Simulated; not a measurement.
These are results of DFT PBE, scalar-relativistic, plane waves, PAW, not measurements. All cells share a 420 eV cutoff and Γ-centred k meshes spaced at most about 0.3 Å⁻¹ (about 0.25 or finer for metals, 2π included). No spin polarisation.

All energies are static (0 K, no zero-point motion).

Compare these two cells of Al2Cl2F, each relaxed at this level.

1.

```
Al Cl F
1.0
    -1.93339    2.80055    4.29463
     1.93339   -2.80055    4.29463
     1.93339    2.80055   -4.29463
Al Cl F
2 2 1
Cartesian
  1.9334 1.4307 0.0000
  0.0000 1.3699 4.2946
  0.0000 2.8005 2.2186
  1.9334 0.0000 2.0760
  0.0000 0.0000 0.0000
```

2.

```
Al Cl F
1.0
     4.58689    0.00000    0.00000
     0.00000    4.58689    0.00000
     0.00000    0.00000    4.74294
Al Cl F
2 2 1
Direct
  0.00000 0.50000 0.50000
  0.50000 0.00000 0.50000
  0.00000 0.50000 0.00000
  0.50000 0.00000 0.00000
  0.00000 0.00000 0.50000
```

Question: Which is lower in energy, and by how much?

Answer: Cell 1 is lower, by 14 meV/atom. Cell 1 has space group Immm (No. 71), 18.6 Å³/atom and no gap on its mesh; cell 2 has space group P4/mmm (No. 123), 20.0 Å³/atom and no gap. The shortest distance is 2.41 Å (Al–F) in cell 1 and 2.29 Å (Al–F) in cell 2. In cell 1, Al is surrounded by 2 F at 2.41 Å, 2 Cl at 2.52 Å and 2 Al at 2.74–2.86 Å; Cl has 2 Al at 2.52 Å and 2 F at 2.84 Å; F is surrounded by 4 Al at 2.41 Å and 4 Cl at 2.84 Å. In cell 2, around Al lie 2 F at 2.29 Å and 2 Cl at 2.37 Å; Cl has 2 Al at 2.37 Å; F has 4 Al at 2.29 Å. Both come from invented guesses. The lowest form computed isn't among them: it has space group R-3m (No. 166), 19.4 Å³/atom and lies 149 meV/atom below the best shown.

The k mesh leaves some 4 meV/atom of noise in the energy of each metallic cell. No dispersion correction is applied, so the spacing and binding between layers, chains or molecules are poorly described (Immm), and this can change margins and order among such cells. In Immm, P4/mmm an odd number of electrons in the primitive cell allows no gap without spin; a larger cell or a magnetic state could open one. A magnetic state wasn't ruled out in cells without spin, among them Immm, P4/mmm. Cells relaxed within their symmetry can be saddle points. Some structure types and database cells were kept out of the candidates from the start, so a known form may be missing.
